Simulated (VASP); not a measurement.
# SiC: band gap, by functional

SiC, F-43m (no. 216), 2 atoms in the cell.

| Functional | Gap, path and mesh (eV) | Direct gap, path and mesh (eV) | Gap on the mesh (eV) | Time (s) |
|---|---|---|---|---|
| PBE | 1.36 | 4.54 | 1.50 | 11 |
| TB-mBJ | 2.34 | 5.53 | 2.49 | 18 |
| Becke-Johnson (c = 1) | 1.87 | 5.13 | 2.01 | 16 |
| mBJ (alpha 0.488, beta 0.5, e 1) | 2.32 | 5.50 | 2.46 | 24 |
| mBJ (alpha 0.267, beta 0.656, e 1) | 2.32 | 5.51 | 2.47 | 18 |
| LMBJ | – | – | 2.46 | 21 |
| TASK | 1.98 | 5.47 | 2.15 | 21 |
| LAK | 2.18 | 5.54 | 2.33 | 28 |

Limits: row 6: the gap is that of the mesh's own k points, which can miss the band edges.

## Input of the first row

INCAR.step1:
```
PREC = Accurate ; ENCUT = 520
EDIFF = 1E-5 ; ISMEAR = 0
SIGMA = 0.02 ; LREAL = F
LASPH = T ; GGA_COMPAT = F
ALGO = Normal ; NELM = 150
ISIF = 2 ; LWAVE = T
LCHARG = F ; GGA = PE
NBANDS = 11 ; KPAR = 2
```

INCAR.step2, as INCAR.step1 but for:
```
- EDIFF = 1E-5
- NELM = 150
- ISIF = 2
- LWAVE = T
+ EDIFF = 1E-6
+ NELM = 300
+ ISIF = 0
+ LWAVE = F
+ ISTART = 1
+ LMIXTAU = T
```

KPOINTS:
```
k-points
0
Gamma
  9 9 9
```

KPOINTS_OPT:
```
path GXWKGLUWLK,UX
10
line-mode
reciprocal
 0.0000000000  0.0000000000  0.0000000000  G
 0.5000000000  0.0000000000  0.5000000000  X

 0.5000000000  0.0000000000  0.5000000000  X
 0.5000000000  0.2500000000  0.7500000000  W

 0.5000000000  0.2500000000  0.7500000000  W
 0.3750000000  0.3750000000  0.7500000000  K

 0.3750000000  0.3750000000  0.7500000000  K
 0.0000000000  0.0000000000  0.0000000000  G

 0.0000000000  0.0000000000  0.0000000000  G
 0.5000000000  0.5000000000  0.5000000000  L

 0.5000000000  0.5000000000  0.5000000000  L
 0.6250000000  0.2500000000  0.6250000000  U

 0.6250000000  0.2500000000  0.6250000000  U
 0.5000000000  0.2500000000  0.7500000000  W

 0.5000000000  0.2500000000  0.7500000000  W
 0.5000000000  0.5000000000  0.5000000000  L

 0.5000000000  0.5000000000  0.5000000000  L
 0.3750000000  0.3750000000  0.7500000000  K

 0.6250000000  0.2500000000  0.6250000000  U
 0.5000000000  0.0000000000  0.5000000000  X
```

POSCAR:
```
SiC
1.0
    0.0000000000      2.1790000000      2.1790000000
    2.1790000000      0.0000000000      2.1790000000
    2.1790000000      2.1790000000      0.0000000000
Si C
1 1
Direct
    0.0000000000      0.0000000000      0.0000000000
    0.7500000000      0.7500000000      0.7500000000
```

Commands (each step's output is kept before the next begins):
```
cat potpaw_PBE.64/Si/POTCAR potpaw_PBE.64/C/POTCAR > POTCAR
cp INCAR.step1 INCAR
mpirun -np 2 vasp_std > vasp.out
cp INCAR.step2 INCAR
mpirun -np 2 vasp_std > vasp.out
```

Changes of the last row against the first:
```
(step 2)
- GGA = PE
+ METAGGA = LAK
```

VASP 6.6.1 took 11 s on 2 cores (Intel Xeon Platinum 8488C (Sapphire Rapids)), a shared host.
